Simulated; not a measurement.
**LiBe7S8: reading a single point**

```
Li Be S
1.0
     0.00000    4.88802    4.88802
     4.88802    0.00000    4.88802
     4.88802    4.88802    0.00000
Li Be S
1 7 8
Direct
  0.00000 0.00000 0.00000
  0.00000 0.00000 0.50000
  0.00000 0.50000 0.00000
  0.00000 0.50000 0.50000
  0.50000 0.00000 0.00000
  0.50000 0.00000 0.50000
  0.50000 0.50000 0.00000
  0.50000 0.50000 0.50000
  0.12500 0.12500 0.12500
  0.12500 0.12500 0.62500
  0.12500 0.62500 0.12500
  0.12500 0.62500 0.62500
  0.62500 0.12500 0.12500
  0.62500 0.12500 0.62500
  0.62500 0.62500 0.12500
  0.62500 0.62500 0.62500
```

Single point with r2SCAN, collinear spin. Cutoff 500 eV, PAW datasets, 4×4×4 Γ-centred k mesh, fermi-dirac filling (width 0.1 eV).

The state carries no moments; the state need not be the lowest.

**Question.** What does the stress say?

**Answer.** The pressure is 1.2 GPa (compression positive), so with the atoms held at these fractions the cell would first expand; the forces are large, so a full relaxation may end otherwise.

**Question.** Is it stable against the elements?

**Answer.** -1.09 eV an atom against the elements' usual phases (free molecules for gases, crystals otherwise, with no correction for O₂ or N₂), so it is bound against them; other compounds may still compete. Relaxing would lower it.

**Question.** Metal or insulator?

**Answer.** It is a metal, with about 4.5 states/eV a cell as the mean within 0.25 eV of the Fermi level, mostly S p (96 %).

**Question.** Describe some of the short contacts.

**Answer.** Li–S at 2.12 Å: least valence density 0.25 e/Å³ and ELF 0.12 there. These are pseudo-fields; inside the PAW spheres they differ from the all-electron ones.

Origin: a cell with a point defect, so it need not be a known compound. Caveats: atoms or cell far from equilibrium.

It took 56 s on 2 threads of Arm Neoverse V1, on a shared host, peak memory 1.2 GiB, starting from a saved density. The time holds forces, stress, DOS, ELF.
